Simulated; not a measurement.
## Two states of LiFeAs

```xyz
6
Lattice="3.7116 0.0151 -0.0158 0.0151 3.7401 -0.0095 -0.0265 -0.0159 6.2006" Properties=species:S:1:pos:R:3 pbc="T T T"
As    0.9407    1.0181    1.4607
As    2.8166    2.7166    4.7226
Fe    2.6981    0.9478    6.1589
Fe    1.0935    2.6990    6.1647
Li    0.9519    0.9183    4.0176
Li    2.7926    2.8434    2.0301
```

Level: r2SCAN; 500 eV; 5×5×3 (shifted by 0, 0.5, 0.5 steps) mesh; cold occupations (width 0.0146 eV); the program, fixed geometry.

State A: Fe3 up, Fe4 up (collinear spin). State B: Fe3 up, Fe4 down (collinear spin).

Task: Which state is lower, and how do they differ?

Result: State A is lower by 7.7 meV an atom at zero smearing. So small a gap isn't resolved on this mesh where a state is a metal.

```csv
state,free energy (meV/atom),largest moment in a small sphere (μB),net moment (μB/cell),gap on mesh (eV),pressure (GPa),largest force (eV/Å)
A,0.0,2.47,4.96,metal,8.5,2.61
B,7.7,2.20,0.05,metal,7.3,2.75
```

Origin: a strained cell with displaced atoms, so it need not be a known compound. Caveats: the k mesh is coarse if the cell is a metal; atoms or cell far from equilibrium.

Run times: of two timed runs behind this (inputs of 6 atoms), the shorter took 3.7 min of wall time and the longer 4.2 min, on one thread of Arm Neoverse V1. Launch command: `dft run input.yaml --threads 1 --pin off --max-ram 2560MiB --backend cpu --events-out ev --progress --plain --runs-dir out`. The hosts were shared, so the times are rough. The program was a development build.
